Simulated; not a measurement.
Crystal: ZnO.

```xyz
2
Lattice="2.6882 0.0000 0.0000 0.0000 2.6882 0.0000 0.0000 0.0000 2.6882" Properties=species:S:1:pos:R:3 pbc="T T T"
Zn    0.0000    0.0000    0.0000
O     1.3441    1.3441    1.3441
```

The cell was built by a generator and needn't be a form met in nature.

* Program: an electronic-structure code
* Task: single point
* Functional: PBE
* Potentials or basis: built-in PAW
* Cutoff: 420 eV (not typed: the program's choice for these potentials)
* k mesh: 10 × 10 × 10
* Occupations: fermi-dirac, width 0.05 eV
* Spin: no spin polarisation

On this cell: pressure -0.1 GPa; largest force zero by symmetry; band gap on the k mesh none (metal or under the smearing width).

The same run follows on a disturbed copy (atoms moved at random, drawn with an rms of 0.05 Å):

```
Zn O
1.0
     2.68821    0.00000    0.00000
     0.00000    2.68821    0.00000
     0.00000    0.00000    2.68821
Zn O
1 1
Direct
  0.01570 0.00825 0.01633
  0.51173 0.50795 0.51117
```

Task: What does the disturbed cell give?

Result: The energy (extrapolated to zero smearing) moves by -0.1 meV/atom; pressure -0.1 GPa; largest force 0.015 eV/Å; band gap on the k mesh none (metal or under the smearing width).

Forces in eV/Å, atoms in the order of the input:
```
Zn   0.009  0.001  0.012
O   -0.009 -0.001 -0.012
```

Cost: of two timed runs behind this (PBE single point; inputs of 2 atoms), the shorter took 0.79 s of wall time and the longer 6.9 s, on one thread of Intel Xeon at 2.3 GHz. Launch command: `dft run input.yaml --threads 1 --pin off --max-ram 3584MiB --backend cpu --events-out ev --progress --plain --runs-dir out`. The hosts were shared, so the times are rough. The program was a development build.
